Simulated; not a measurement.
**Two states of YOsSe2**

```
Os Y Se
1.0
     0.00000    6.94493    0.00000
    -2.00483    1.15749    6.84355
     2.00483    1.15749    6.84355
Os Y Se
2 2 4
Cartesian
  0.0000 0.0000 0.0000
  0.0000 4.6300 6.8435
  0.0000 2.3150 3.4218
  0.0000 6.9449 10.2653
  0.0000 4.6300 11.8198
  0.0000 6.9449 4.9762
  0.0000 2.3150 8.7109
  0.0000 4.6300 1.8673
```

Single point with PBEsol, with U_eff = 1.65 eV on Os d, V = 0.49 eV between Os d and Se p within 3.569 Å (all-electron-ortho-atomic projectors). Cutoff 420 eV, PAW datasets, 3×5×5 Γ-centred k mesh, fermi-dirac filling (width 0.0532 eV).

State A: Os1 up, Os2 up (collinear spin). State B: Os1 up, Os2 down (collinear spin).

**Question.** Which state is lower, and how do they differ?

**Answer.** State B is lower by 3.4 meV an atom at zero smearing. So small a gap isn't resolved on this mesh where a state is a metal.

```
state  free energy (meV/atom)  largest moment in a small sphere (μB)  net moment (μB/cell)  gap on mesh (eV)  pressure (GPa)  largest force (eV/Å)
    A                     3.2                                   2.43                  6.03             metal            -3.7                  1.66
    B                     0.0                                   2.35                  0.00              0.34            -4.0                  1.72
```

Origin: a known structure type with other elements, at an estimated volume, so it need not be a known compound. Caveats: no spin-orbit coupling, which can shift this gap by tenths of an eV; atoms or cell far from equilibrium; the state breaks the symmetry of the cell; the k mesh is coarse if the cell is a metal.

Cost: of two timed runs behind this (inputs of 8 atoms), the shorter took 5.7 min of wall time and the longer 5.8 min, on one thread of Arm Neoverse V2. Launch command: `dft run input.yaml --threads 1 --pin off --max-ram 2560MiB --backend cpu --events-out ev --progress --plain --runs-dir out`. The hosts were shared with other jobs. The program was a development build.
